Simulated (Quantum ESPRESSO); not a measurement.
# CrB (Fm-3m) in Quantum ESPRESSO: reference runs

Reference runs on CrB: the cell as given and a disturbed copy.

All numbers are computed with Quantum ESPRESSO 7.5; they aren't measurements. Logs are shortened: lines on timing, memory, paths and dates and some standing lists are left out, and cuts for length are marked.

**1. Starting point**

It takes space group Fm-3m (No. 225, cubic). The conventional cell has a = 4.159 Å, b = 4.159 Å, c = 4.159 Å, α = 90.00°, β = 90.00°, γ = 90.00°. Cr (site symmetry m-3m) has 6 B at 2.08 Å as nearest neighbours. Around B (site symmetry m-3m) lie 6 Cr at 2.08 Å.

The cell was built by a generator and needn't be a form met in nature.

**2. Single point, PBE, collinear spin, ferromagnetic start**

The input, pw.in:

```
&CONTROL
  calculation = 'scf'
  prefix = 'pwscf'
  outdir = './tmp'
  pseudo_dir = './pseudo'
  tprnfor = .true.
  tstress = .true.
  disk_io = 'nowf'
/
&SYSTEM
  ibrav = 0
  nat = 2
  ntyp = 2
  ecutwfc = 55
  ecutrho = 440
  nbnd = 18
  occupations = 'smearing'
  smearing = 'fd'
  degauss = 0.00367493
  nspin = 2
  starting_magnetization(1) = 0.2143
  starting_magnetization(2) = 0
/
&ELECTRONS
  conv_thr = 4d-10
  electron_maxstep = 120
  mixing_beta = 0.3
/
ATOMIC_SPECIES
Cr    51.9961 cr_pbe_v1.5.uspp.F.UPF
B     10.8100 b_pbe_v1.4.uspp.F.UPF
CELL_PARAMETERS angstrom
   0.0000000000    2.0796800000    2.0796800000
   2.0796800000    0.0000000000    2.0796800000
   2.0796800000    2.0796800000    0.0000000000
ATOMIC_POSITIONS crystal
Cr     0.5000000000    0.5000000000    0.5000000000
B      0.0000000000    0.0000000000    0.0000000000
K_POINTS automatic
11 11 11 0 0 0
```

Potentials or basis: SSSP 1.3 efficiency PBE.

Started as:

```bash
OMP_NUM_THREADS=1 pw.x -in pw.in > pw.out
```

pw.out:

```text
This program is part of the open-source Quantum ESPRESSO suite
     for quantum simulation of materials; please cite
         "P. Giannozzi et al., J. Phys.:Condens. Matter 21 395502 (2009);
         "P. Giannozzi et al., J. Phys.:Condens. Matter 29 465901 (2017);
         "P. Giannozzi et al., J. Chem. Phys. 152 154105 (2020);
     in publications or presentations arising from this work. More details at

     Message from routine setup:
     using ibrav=0 with symmetry is DISCOURAGED, use correct ibrav instead

     G-vector sticks info
     --------------------
     sticks:   dense  smooth     PW     G-vecs:    dense   smooth      PW
     Sum         931     475    151                18907     6735    1243

     Using Slab Decomposition

     bravais-lattice index     =            0
     lattice parameter (alat)  =       5.5579  a.u.
     unit-cell volume          =     121.3993 (a.u.)^3
     number of atoms/cell      =            2
     number of atomic types    =            2
     number of electrons       =        17.00
     number of Kohn-Sham states=           18
     kinetic-energy cutoff     =      55.0000  Ry
     charge density cutoff     =     440.0000  Ry
     scf convergence threshold =      4.0E-10
     mixing beta               =       0.3000
     number of iterations used =            8  plain     mixing
     Exchange-correlation=  SLA  PW   PBX  PBC
                           (   1   4   3   4   0   0   0)

     celldm(1)=   5.557896  celldm(2)=   0.000000  celldm(3)=   0.000000
     celldm(4)=   0.000000  celldm(5)=   0.000000  celldm(6)=   0.000000

     crystal axes: (cart. coord. in units of alat)
               a(1) = (   0.000000   0.707107   0.707107 )
               a(2) = (   0.707107   0.000000   0.707107 )
               a(3) = (   0.707107   0.707107   0.000000 )

     reciprocal axes: (cart. coord. in units 2 pi/alat)
               b(1) = ( -0.707107  0.707107  0.707107 )
               b(2) = (  0.707107 -0.707107  0.707107 )
               b(3) = (  0.707107  0.707107 -0.707107 )

     PseudoPot. # 1 for Cr read from file:
     cr_pbe_v1.5.uspp.F.UPF
     Pseudo is Ultrasoft + core correction, Zval = 14.0
     Generated by new atomic code, or converted to UPF format
     Using radial grid of  857 points,  6 beta functions with:
                l(1) =   0
                l(2) =   0
                l(3) =   1
                l(4) =   1
                l(5) =   2
                l(6) =   2
     Q(r) pseudized with  8 coefficients,  rinner =    0.950   0.950   0.950
                                                       0.950   0.950

     PseudoPot. # 2 for B  read from file:
     b_pbe_v1.4.uspp.F.UPF
     Pseudo is Ultrasoft + core correction, Zval =  3.0
     Generated by new atomic code, or converted to UPF format
     Using radial grid of  781 points,  4 beta functions with:
                l(1) =   0
                l(2) =   0
                l(3) =   1
                l(4) =   1
     Q(r) pseudized with  8 coefficients,  rinner =    1.100   1.100   1.100

     atomic species   valence    mass     pseudopotential
     Cr               14.00    51.99610     Cr( 1.00)
     B                 3.00    10.81000     B ( 1.00)

     Starting magnetic structure
     atomic species   magnetization
     Cr              0.214
     B               0.000

     48 Sym. Ops., with inversion, found

   Cartesian axes

     site n.     atom                  positions (alat units)
         1        Cr     tau(   1) = (   0.7071068   0.7071068   0.7071068  )
         2        B      tau(   2) = (   0.0000000   0.0000000   0.0000000  )

     number of k points=    56  Fermi-Dirac smearing, width (Ry)=  0.0037
                       cart. coord. in units 2pi/alat
        k(    1) = (   0.0000000   0.0000000   0.0000000), wk =   0.0007513
        k(    2) = (   0.0642824   0.0642824  -0.0642824), wk =   0.0060105
        k(    3) = (   0.1285649   0.1285649  -0.1285649), wk =   0.0060105
        k(    4) = (   0.1928473   0.1928473  -0.1928473), wk =   0.0060105
        k(    5) = (   0.2571297   0.2571297  -0.2571297), wk =   0.0060105
        k(    6) = (   0.3214122   0.3214122  -0.3214122), wk =   0.0060105
[... 48 lines left out ...]
        k(   55) = (  -0.0642824  -0.4499770   0.7071068), wk =   0.0180316
        k(   56) = (   0.0000000  -0.3856946   0.6428243), wk =   0.0180316

     Dense  grid:    18907 G-vectors     FFT dimensions: (  40,  40,  40)

     Smooth grid:     6735 G-vectors     FFT dimensions: (  27,  27,  27)

     Check: negative core charge=   -0.000006
     Generating pointlists ...
     new r_m :   0.2917 (alat units)  1.6211 (a.u.) for type    1
     new r_m :   0.2917 (alat units)  1.6211 (a.u.) for type    2

     Initial potential from superposition of free atoms

     starting charge      15.9997, renormalised to      17.0000

     negative rho (up, down):  3.813E-04 2.447E-04
     Starting wfcs are   14 randomized atomic wfcs +    4 random wfcs

     Self-consistent Calculation

     iteration #  1     ecut=    55.00 Ry     beta= 0.30
     Davidson diagonalization with overlap
     ethr =  1.00E-02,  avg # of iterations =  4.8

     negative rho (up, down):  4.433E-04 6.556E-04

     total energy              =    -180.80349400 Ry
     estimated scf accuracy    <       4.43650801 Ry

     total magnetization       =     0.48 Bohr mag/cell
     absolute magnetization    =     0.67 Bohr mag/cell

     iteration #  2     ecut=    55.00 Ry     beta= 0.30
     Davidson diagonalization with overlap
     ethr =  1.00E-02,  avg # of iterations =  2.0

     negative rho (up, down):  3.172E-04 6.011E-04

     total energy              =    -181.71460421 Ry
     estimated scf accuracy    <       0.95292865 Ry

     total magnetization       =     1.60 Bohr mag/cell
     absolute magnetization    =     1.85 Bohr mag/cell

     iteration #  3     ecut=    55.00 Ry     beta= 0.30
     Davidson diagonalization with overlap
     ethr =  5.61E-03,  avg # of iterations =  1.0

     negative rho (up, down):  2.587E-04 1.020E-03

     total energy              =    -181.87736401 Ry
     estimated scf accuracy    <       0.04808132 Ry

     total magnetization       =     1.03 Bohr mag/cell
     absolute magnetization    =     1.33 Bohr mag/cell

     iteration #  4     ecut=    55.00 Ry     beta= 0.30
     Davidson diagonalization with overlap
     ethr =  2.83E-04,  avg # of iterations =  1.3

     negative rho (up, down):  8.650E-05 1.902E-03

     total energy              =    -181.88815558 Ry
     estimated scf accuracy    <       0.01517247 Ry

     total magnetization       =     1.00 Bohr mag/cell
     absolute magnetization    =     1.29 Bohr mag/cell

     iteration #  5     ecut=    55.00 Ry     beta= 0.30
     Davidson diagonalization with overlap
     ethr =  8.92E-05,  avg # of iterations =  1.7

     negative rho (up, down):  9.186E-05 1.806E-03

     total energy              =    -181.89556817 Ry
     estimated scf accuracy    <       0.01050875 Ry

     total magnetization       =     0.65 Bohr mag/cell
     absolute magnetization    =     0.92 Bohr mag/cell

     iteration #  6     ecut=    55.00 Ry     beta= 0.30
     Davidson diagonalization with overlap
     ethr =  6.18E-05,  avg # of iterations =  1.0

     negative rho (up, down):  2.438E-04 3.792E-04

     total energy              =    -181.88827735 Ry
     estimated scf accuracy    <       0.00971663 Ry

     total magnetization       =     0.61 Bohr mag/cell
     absolute magnetization    =     0.86 Bohr mag/cell

     iteration #  7     ecut=    55.00 Ry     beta= 0.30
     Davidson diagonalization with overlap
     ethr =  5.72E-05,  avg # of iterations =  2.0

     negative rho (up, down):  2.382E-04 3.951E-04

     total energy              =    -181.89529372 Ry
     estimated scf accuracy    <       0.00286152 Ry

     total magnetization       =     0.20 Bohr mag/cell
     absolute magnetization    =     0.31 Bohr mag/cell

     iteration #  8     ecut=    55.00 Ry     beta= 0.30
     Davidson diagonalization with overlap
     ethr =  1.68E-05,  avg # of iterations =  1.1

     negative rho (up, down):  2.731E-04 3.643E-04

     total energy              =    -181.89606031 Ry
     estimated scf accuracy    <       0.00022539 Ry

     total magnetization       =     0.37 Bohr mag/cell
     absolute magnetization    =     0.49 Bohr mag/cell

     iteration #  9     ecut=    55.00 Ry     beta= 0.30
     Davidson diagonalization with overlap
     ethr =  1.33E-06,  avg # of iterations =  2.5

     negative rho (up, down):  3.120E-04 3.276E-04

     total energy              =    -181.89649574 Ry
     estimated scf accuracy    <       0.00017011 Ry

     total magnetization       =     0.20 Bohr mag/cell
     absolute magnetization    =     0.27 Bohr mag/cell

     iteration # 10     ecut=    55.00 Ry     beta= 0.30
     Davidson diagonalization with overlap
     ethr =  1.00E-06,  avg # of iterations =  2.1
[... 49 lines left out ...]
     negative rho (up, down):  3.169E-04 3.194E-04

     total energy              =    -181.89749361 Ry
     estimated scf accuracy    <       0.00000137 Ry

     total magnetization       =     0.01 Bohr mag/cell
     absolute magnetization    =     0.02 Bohr mag/cell

     iteration # 15     ecut=    55.00 Ry     beta= 0.30
     Davidson diagonalization with overlap
     ethr =  6.35E-09,  avg # of iterations =  2.0

     negative rho (up, down):  3.171E-04 3.193E-04

     total energy              =    -181.89749664 Ry
     estimated scf accuracy    <       0.00000024 Ry

     total magnetization       =     0.01 Bohr mag/cell
     absolute magnetization    =     0.01 Bohr mag/cell

     iteration # 16     ecut=    55.00 Ry     beta= 0.30
     Davidson diagonalization with overlap
     ethr =  1.39E-09,  avg # of iterations =  1.0

     negative rho (up, down):  3.184E-04 3.180E-04

     total energy              =    -181.89749579 Ry
     estimated scf accuracy    <       0.00000020 Ry

     total magnetization       =     0.00 Bohr mag/cell
     absolute magnetization    =     0.01 Bohr mag/cell

     iteration # 17     ecut=    55.00 Ry     beta= 0.30
     Davidson diagonalization with overlap
     ethr =  1.16E-09,  avg # of iterations =  2.0

     negative rho (up, down):  3.184E-04 3.180E-04

     total energy              =    -181.89749699 Ry
     estimated scf accuracy    <          7.1E-09 Ry

     total magnetization       =    -0.00 Bohr mag/cell
     absolute magnetization    =     0.00 Bohr mag/cell

     iteration # 18     ecut=    55.00 Ry     beta= 0.30
     Davidson diagonalization with overlap
     ethr =  4.16E-11,  avg # of iterations =  1.2

     negative rho (up, down):  3.183E-04 3.182E-04

     total energy              =    -181.89749699 Ry
     estimated scf accuracy    <          3.5E-09 Ry

     total magnetization       =    -0.00 Bohr mag/cell
     absolute magnetization    =     0.00 Bohr mag/cell

     iteration # 19     ecut=    55.00 Ry     beta= 0.30
     Davidson diagonalization with overlap
     ethr =  2.04E-11,  avg # of iterations =  2.0

     negative rho (up, down):  3.182E-04 3.182E-04

     total energy              =    -181.89749701 Ry
     estimated scf accuracy    <          4.1E-10 Ry

     total magnetization       =    -0.00 Bohr mag/cell
     absolute magnetization    =     0.00 Bohr mag/cell

     iteration # 20     ecut=    55.00 Ry     beta= 0.30
     Davidson diagonalization with overlap
     ethr =  2.43E-12,  avg # of iterations =  1.9

     negative rho (up, down):  3.182E-04 3.182E-04

     Magnetic moment per site  (integrated on atomic sphere of radius R)
     atom   1 (R=0.292)  charge= 11.2679  magn= -0.0000
     atom   2 (R=0.292)  charge=  2.0724  magn=  0.0000

     End of self-consistent calculation

     Number of k-points >= 100: set verbosity='high' to print the bands.

     the Fermi energy is    16.6058 ev

!    total energy              =    -181.89749701 Ry
     estimated scf accuracy    <          2.3E-10 Ry
     smearing contrib. (-TS)   =      -0.00084168 Ry
     internal energy E=F+TS    =    -181.89665533 Ry

     The total energy is F=E-TS. E is the sum of the following terms:
     one-electron contribution =     -68.38978517 Ry
     hartree contribution      =      43.17058693 Ry
     xc contribution           =     -25.45257646 Ry
     ewald contribution        =    -131.22488063 Ry

     total magnetization       =     0.00 Bohr mag/cell
     absolute magnetization    =     0.00 Bohr mag/cell

     convergence has been achieved in  20 iterations

     negative rho (up, down):  3.182E-04 3.182E-04

     Forces acting on atoms (cartesian axes, Ry/au):

     atom    1 type  1   force =    -0.00000000   -0.00000000    0.00000000
     atom    2 type  2   force =     0.00000000    0.00000000    0.00000000

     Total force =     0.000000     Total SCF correction =     0.000000

     Computing stress (Cartesian axis) and pressure

     negative rho (up, down):  3.182E-04 3.182E-04
          total   stress  (Ry/bohr**3)                   (kbar)     P=       -2.80
  -0.00001901  -0.00000000  -0.00000000           -2.80       -0.00       -0.00
  -0.00000000  -0.00001901  -0.00000000           -0.00       -2.80       -0.00
  -0.00000000  -0.00000000  -0.00001901           -0.00       -0.00       -2.80

=------------------------------------------------------------------------------=
   JOB DONE.
=------------------------------------------------------------------------------=
```

Wall time 54 s (1 thread of Arm Neoverse V2, shared host); peak memory 0.13 GiB.

What came out:

| Quantity | Value |
| --- | --- |
| Free energy | -2474.8415 eV |
| Pressure | -0.3 GPa |
| Band gap on the k mesh | none (metal or under the smearing width) |
| Net moment | 0.00 μB per cell |
| Absolute moment | 0.00 μB per cell |
| Valence electrons inside the program's atomic spheres | Cr 11.27; B 2.07 |

Caveat: the starting moments collapsed, and a magnetic state may lie lower.

[end of part 1 of 2]
